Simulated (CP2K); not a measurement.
# TePt (P-6m2) in CP2K: reference runs

Reference runs on TePt: the cell as given and a disturbed copy, then over a range of volumes.

Everything below comes from runs of CP2K 2026.2. Logs are shortened: lines on timing, memory, paths and dates and some standing lists are left out, and cuts for length are marked.

## 1. Starting point

It takes space group P-6m2 (No. 187, hexagonal). Conventional cell: a = 3.955 Å, b = 3.955 Å, c = 3.860 Å, α = 90.00°, β = 90.00°, γ = 120.00°. Pt (site symmetry -6m2) has 6 Te at 2.99 Å as nearest neighbours. Te (site symmetry -6m2) has 6 Pt at 2.99 Å as nearest neighbours.

Measurements of this composition are mostly on another form, of space group No. 166.

## 2. Single point, PBE

tept_scf.inp reads:

```
&GLOBAL
  PROJECT tept_scf
  RUN_TYPE ENERGY_FORCE
  PRINT_LEVEL LOW
&END GLOBAL
&FORCE_EVAL
  METHOD QS
  STRESS_TENSOR ANALYTICAL
  &DFT
    BASIS_SET_FILE_NAME BASIS_MOLOPT_UZH
    POTENTIAL_FILE_NAME POTENTIAL_UZH
    &MGRID
      CUTOFF 450
      REL_CUTOFF 60
      NGRIDS 5
    &END MGRID
    &QS
      METHOD GPW
      EPS_DEFAULT 1.0E-10
    &END QS
    &KPOINTS
      SCHEME MONKHORST-PACK 8 8 7
      GAMMA_CENTERED T
      SYMMETRY T
      SYMMETRY_BACKEND SPGLIB
    &END KPOINTS
    &SCF
      SCF_GUESS ATOMIC
      EPS_SCF 1.0E-6
      MAX_SCF 100
      ADDED_MOS 13
      CHOLESKY OFF
      EPS_EIGVAL 1.0E-7
      &DIAGONALIZATION ON
        ALGORITHM STANDARD
      &END DIAGONALIZATION
      &MIXING ON
        METHOD BROYDEN_MIXING
        ALPHA 0.4
        BETA 1.5
        NBUFFER 8
      &END MIXING
      &SMEAR ON
        METHOD FERMI_DIRAC
        ELECTRONIC_TEMPERATURE 580.23
      &END SMEAR
    &END SCF
    &XC
      &XC_FUNCTIONAL PBE
      &END XC_FUNCTIONAL
    &END XC
    &PRINT
      &KPOINTS ON
      &END KPOINTS
      &MULLIKEN ON
      &END MULLIKEN
      &MO ON
        ENERGIES T
        OCCUPATION_NUMBERS T
        &EACH
          QS_SCF 0
        &END EACH
        ADD_LAST NUMERIC
      &END MO
      &LOWDIN ON
      &END LOWDIN
      &HIRSHFELD ON
        SHAPE_FUNCTION DENSITY
      &END HIRSHFELD
      &E_DENSITY_CUBE ON
        STRIDE 1
      &END E_DENSITY_CUBE
      &V_HARTREE_CUBE ON
        STRIDE 1
      &END V_HARTREE_CUBE
      &ELF_CUBE ON
        STRIDE 1
      &END ELF_CUBE
    &END PRINT
  &END DFT
  &SUBSYS
    &CELL
      ABC 3.9548758500 3.9548758569 3.8597628900
      ALPHA_BETA_GAMMA 90.0000000000 90.0000000000 120.0000000259
      PERIODIC XYZ
    &END CELL
    &COORD
      Pt  0.0000000000 0.0000000000 0.0000000000
      Te  1.9774379233 1.1416743200 1.9298814450
    &END COORD
    &KIND Pt
      BASIS_SET TZVP-MOLOPT-PBE-GTH-q18
      POTENTIAL GTH-PBE-q18
    &END KIND
    &KIND Te
      BASIS_SET TZVP-MOLOPT-PBE-GTH-q6
      POTENTIAL GTH-PBE-q6
    &END KIND
    &PRINT
      &ATOMIC_COORDINATES ON
      &END ATOMIC_COORDINATES
      &CELL ON
      &END CELL
    &END PRINT
  &END SUBSYS
  &PRINT
    &FORCES ON
    &END FORCES
    &STRESS_TENSOR ON
    &END STRESS_TENSOR
  &END PRINT
&END FORCE_EVAL
```

Potentials or basis: POTENTIAL_UZH Pt GTH-PBE-q18, Te GTH-PBE-q6; TZVP-MOLOPT-PBE-GTH basis.

Launch:

```sh
OMP_NUM_THREADS=1 cp2k.psmp -i tept_scf.inp -o tept_scf.out
```

tept_scf.out:

```text

 CP2K| version string:                                       CP2K version 2026.2
 CP2K| Input file name                                              tept_scf.inp

 GLOBAL| Force Environment number                                              1
 GLOBAL| Basis set file name                                    BASIS_MOLOPT_UZH
 GLOBAL| Potential file name                                       POTENTIAL_UZH
 GLOBAL| MM Potential file name                                     MM_POTENTIAL
 GLOBAL| Coordinate file name                                      __STD_INPUT__
 GLOBAL| Method name                                                        CP2K
 GLOBAL| Project name                                                   tept_scf
 GLOBAL| Run type                                                   ENERGY_FORCE
 GLOBAL| FFT library                                                       FFTW3
[... 5 lines left out ...]
 GLOBAL| Global print level                                                  LOW
 GLOBAL| Total number of message passing processes                             1
 GLOBAL| Number of threads for this process                                    1
 GLOBAL| CPU model name           Intel(R) Xeon(R) Platinum 8259CL CPU @ 2.50GHz

 CELL| Volume [angstrom^3]:                                            52.282575
 CELL| Vector a [angstrom]:       3.955     0.000     0.000   |a| =     3.954876
 CELL| Vector b [angstrom]:      -1.977     3.425     0.000   |b| =     3.954876
 CELL| Vector c [angstrom]:       0.000     0.000     3.860   |c| =     3.859763
 CELL| Angle (b,c), alpha [degree]:                                    90.000000
 CELL| Angle (a,c), beta  [degree]:                                    90.000000
 CELL| Angle (a,b), gamma [degree]:                                   120.000000
 CELL| Numerically orthorhombic:                                              NO
 CELL| Periodicity                                                           XYZ

 CELL_REF| Volume [angstrom^3]:                                        52.282575
 CELL_REF| Vector a [angstrom     3.955     0.000     0.000   |a| =     3.954876
 CELL_REF| Vector b [angstrom    -1.977     3.425     0.000   |b| =     3.954876
 CELL_REF| Vector c [angstrom     0.000     0.000     3.860   |c| =     3.859763
 CELL_REF| Angle (b,c), alpha [degree]:                                90.000000
 CELL_REF| Angle (a,c), beta  [degree]:                                90.000000
 CELL_REF| Angle (a,b), gamma [degree]:                               120.000000
 CELL_REF| Numerically orthorhombic:                                          NO
 CELL_REF| Periodicity                                                       XYZ
[... 12 lines left out ...]
                             - Atoms:                                          2
                             - Shell sets:                                     2
                             - Shells:                                        18
                             - Primitive Cartesian functions:                 10
                             - Cartesian basis functions:                     59
                             - Spherical basis functions:                     52

  Maximum angular momentum of- Orbital basis functions:                        3
                             - Local part of the GTH pseudopotential:          2
                             - Non-local part of the GTH pseudopotential:      5

 MODULE QUICKSTEP: ATOMIC COORDINATES IN ANGSTROM

   Atom Kind Element         X             Y             Z       Z(eff)     Mass
[... 123 lines left out ...]
  Electronic entropic energy:                                  -0.00046913672662
  Fermi energy:                                                 0.26515045107379

  Total energy:                                              -128.34853455120498
  Total energy (extrapolated to T->0):                       -128.34829998284167

 MO| EIGENVALUES AND OCCUPATION NUMBERS FOR K POINT 1
 MO|
 MO|  Index      Eigenvalue [a.u.]        Eigenvalue [eV]             Occupation
 MO|      1              -3.312421             -90.135565               2.000000
 MO|      2              -1.651913             -44.950830               2.000000
 MO|      3              -1.647213             -44.822958               2.000000
 MO|      4              -1.647172             -44.821826               2.000000
 MO|      5              -0.138289              -3.763023               2.000000
 MO|      6               0.088167               2.399136               2.000000
[... 420 lines left out ...]
 MO|     24               1.055538              28.722662               0.000000
 MO|     25               1.085480              29.537411               0.000000
 MO| Sum:                                                              24.000714
 MO| E(Fermi):            0.265150 a.u.          7.215111 eV

 [... the levels of further k-points ...]

 The electron density is written in Cube    file format to the file:

 tept_scf-ELECTRON_DENSITY-1_0.cube

 !-----------------------------------------------------------------------------!
                     Mulliken Population Analysis

 #  Atom  Element  Kind  Atomic population                           Net charge
       1     Pt       1         18.284113                             -0.284113
       2     Te       2          5.715887                              0.284113
 # Total charge                             24.000000                 -0.000000

 !-----------------------------------------------------------------------------!

 !-----------------------------------------------------------------------------!
                           Hirshfeld Charges

  #Atom  Element  Kind  Ref Charge     Population                    Net charge
      1       Pt     1      18.000         18.048                        -0.048
      2       Te     2       6.000          5.952                         0.048

  Total Charge                                                            0.000
 !-----------------------------------------------------------------------------!

 LOWDIN POPULATION ANALYSIS

 #  Atom  Element  Kind  Atomic population                           Net charge
       1     Pt       1         19.919807                             -1.919807
       2     Te       2          4.080193                              1.919807
 # Total charge                             24.000000                  0.000000

               ----- ELF is computed on the real space grid -----

 ELF is written in Cube    file format to the file:

 tept_scf-ELF_S1-1_0.cube

 ENERGY| Total FORCE_EVAL ( QS ) energy [hartree]           -128.348534946510512

 FORCES| Atomic forces [hartree/bohr]
 FORCES|   Atom     x               y               z               |f|
 FORCES|      1  1.41665471E-09 -5.28406433E-08 -3.88766951E-13   5.28596301E-08
 FORCES|      2 -1.34405690E-09  5.27993060E-08 -2.90803584E-13   5.28164103E-08
 FORCES| Sum     7.25978099E-11 -4.13373681E-11 -6.79570535E-13
 FORCES| Total atomic force                                       8.35444901E-11

 STRESS| Analytical stress tensor [bar]
 STRESS|                        x                   y                   z
 STRESS|      x       -8.91402089210E+04   2.27615775579E-02   7.76596542433E-08
 STRESS|      y        2.27615775579E-02  -8.91406888268E+04  -4.05093820572E-08
 STRESS|      z        7.76596542433E-08  -4.05093820572E-08  -1.36641854450E+05
 STRESS| 1/3 Trace                                            -1.04974250732E+05
 STRESS| Determinant                                          -1.08575885710E+15

 STRESS| Eigenvectors and eigenvalues of the analytical stress tensor [bar]
 STRESS|                        1                   2                   3
 STRESS| Eigenvalues  -1.36641854450E+05  -8.91406899039E+04  -8.91402078438E+04
 STRESS|      x          -0.000000000002     -0.047270139689      0.998882142144
 STRESS|      y           0.000000000001      0.998882142144      0.047270139689
 STRESS|      z           1.000000000000     -0.000000000001      0.000000000002
```

It took 75 s on 1 thread of Intel Xeon Platinum 8259CL at 2.50GHz (Skylake/Cascade Lake), shared host; peak memory 0.34 GiB.

What came out:

- Free energy: -3492.5413 eV
- Pressure: -10.5 GPa
- Band gap on the k mesh: none (metal or under the smearing width)
- Mulliken charges: Pt -0.28; Te +0.28 e
- Hirshfeld charges: Pt -0.05; Te +0.05 e

Levels at points of the mesh, in eV from the Fermi level:
```
           k point  band 9  band 10  band 11  band 12  band 13  band 14  band 15  band 16
(0.00, 0.00, 0.00)   -2.02    -2.02    -1.50     0.43     0.90     0.90     6.86     6.86
(0.00, 0.50, 0.00)   -2.24    -2.15    -1.37    -1.08     1.46     2.43     5.73     7.30
```

Caveat: Mulliken charges move with the basis; the basis of atomic orbitals isn't converged, which shifts pressures, moduli and gaps. Spin-orbit coupling is left out, which matters for the levels of Pt, Te.

(Continued in part 2 of 3.)
